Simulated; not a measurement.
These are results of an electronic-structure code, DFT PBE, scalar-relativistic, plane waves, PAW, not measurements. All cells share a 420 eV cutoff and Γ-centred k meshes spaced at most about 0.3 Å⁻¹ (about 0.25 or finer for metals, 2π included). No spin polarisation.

Temperature and zero-point effects are left out.

Task: Order these relaxed structures of Be2P by energy, lowest first, with the energy over the lowest of them.
A.

```cif
data_structure
_symmetry_space_group_name_H-M 'I4_1/amd:1'
_symmetry_Int_Tables_number 141
_cell_length_a 3.0416
_cell_length_b 3.0416
_cell_length_c 14.4770
_cell_angle_alpha 90.000
_cell_angle_beta 90.000
_cell_angle_gamma 90.000
_cell_volume 133.93
loop_
_atom_site_label
_atom_site_type_symbol
_atom_site_symmetry_multiplicity
_atom_site_Wyckoff_symbol
_atom_site_fract_x
_atom_site_fract_y
_atom_site_fract_z
_atom_site_occupancy
Be1 Be 8 e 0.00000 0.00000 0.43012 1
P1 P 4 a 0.00000 0.00000 0.00000 1
```

B.

```cif
data_structure
_symmetry_space_group_name_H-M 'R3m:H'
_symmetry_Int_Tables_number 160
_cell_length_a 3.4327
_cell_length_b 3.4327
_cell_length_c 22.2400
_cell_angle_alpha 90.000
_cell_angle_beta 90.000
_cell_angle_gamma 120.000
_cell_volume 226.95
loop_
_atom_site_label
_atom_site_type_symbol
_atom_site_symmetry_multiplicity
_atom_site_Wyckoff_symbol
_atom_site_fract_x
_atom_site_fract_y
_atom_site_fract_z
_atom_site_occupancy
Be1 Be 3 a 0.00000 0.00000 0.13950 1
Be2 Be 3 a 0.66667 0.33333 0.28652 1
Be3 Be 3 a 0.66667 0.33333 0.19397 1
Be4 Be 3 a 0.00000 0.00000 0.04794 1
P1 P 3 a 0.66667 0.33333 0.09469 1
P2 P 3 a 0.33333 0.66667 0.24023 1
```

Result: B (0 meV/atom), A (343 meV/atom). Forms: B R3m; A I4_1/amd. Counting P atoms around Be (those within 1.25 times the shortest such distance or 1.15 times the sum of covalent radii; a slash parts the counts of unlike sites): B has Be 3/4; A has Be 4. Origin: A, invented; B, invented, then shaken at random and relaxed again. Even the lowest of the cells shown lies +0.08 eV/atom against the elements.

Cells relaxed within their symmetry can be saddle points. Some structure types and database cells were kept out of the candidates from the start, so a known form may be missing.
